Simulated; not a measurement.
All numbers below come from DFT PBE, scalar-relativistic, plane waves, PAW. Settings: cutoff 420 eV, Γ-centred meshes spaced at most about 0.3 Å⁻¹, and about 0.25 Å⁻¹ or finer for metals (2π included), Gaussian smearing. No spin polarisation.

Temperature and zero-point effects are left out.

Two relaxed structures of Na2ZnCu4:

A.

```yaml
crystal:
  lattice:
    - [5.11942, 0.00000, 0.00000]
    - [-2.55971, 4.43355, 0.00000]
    - [0.00000, 0.00000, 5.00048]
  atoms:
    - { symbol: Na, position: [0.33333, 0.66667, 0.00000] }
    - { symbol: Na, position: [0.66667, 0.33333, 0.00000] }
    - { symbol: Zn, position: [0.00000, 0.00000, 0.00000] }
    - { symbol: Cu, position: [0.50000, 0.00000, 0.50000] }
    - { symbol: Cu, position: [0.00000, 0.50000, 0.50000] }
    - { symbol: Cu, position: [0.50000, 0.50000, 0.50000] }
    - { symbol: Cu, position: [0.00000, 0.00000, 0.50000] }
```

B.

```yaml
crystal:
  lattice:
    - [4.23290, 0.00000, 0.00000]
    - [-2.11645, 3.66580, 0.00000]
    - [0.00000, 0.00000, 9.54692]
  atoms:
    - { symbol: Na, position: [0.00000, 0.00000, 0.80332] }
    - { symbol: Na, position: [0.00000, 0.00000, 0.19668] }
    - { symbol: Zn, position: [0.00000, 0.00000, 0.50000] }
    - { symbol: Cu, position: [0.33333, 0.66667, 0.50000] }
    - { symbol: Cu, position: [0.66667, 0.33333, 0.50000] }
    - { symbol: Cu, position: [0.33333, 0.66667, 0.00000] }
    - { symbol: Cu, position: [0.66667, 0.33333, 0.00000] }
```

Question: Which form is favoured at zero pressure, and by what margin per atom?

Answer: A is lower, by 47 meV/atom. A has space group P6/mmm (No. 191), 16.2 Å³/atom and no gap on its mesh; B has space group P6/mmm (No. 191), 21.2 Å³/atom and no gap. Counting all near atoms (those within 1.25 times the shortest distance at each site; a plus sign parts nearer from farther groups; a slash parts the counts of unlike sites), A has Na 12, Zn 2+6, Cu 8/6+4 and B has Na 7, Zn 6+2, Cu 3/6. The denser one is the lower, and pressure would at first widen the difference. Even the lower one lies +0.19 eV/atom against the reference forms of the elements (uncorrected), so neither is stable at this level. Both come from invented guesses. The lowest form computed isn't among them: it has space group P6/mmm (No. 191), 21.6 Å³/atom and lies 47 meV/atom below the best shown.

Cells relaxed within their symmetry can be saddle points. Some types were kept out of the candidates beforehand, so the set may lack a known form.
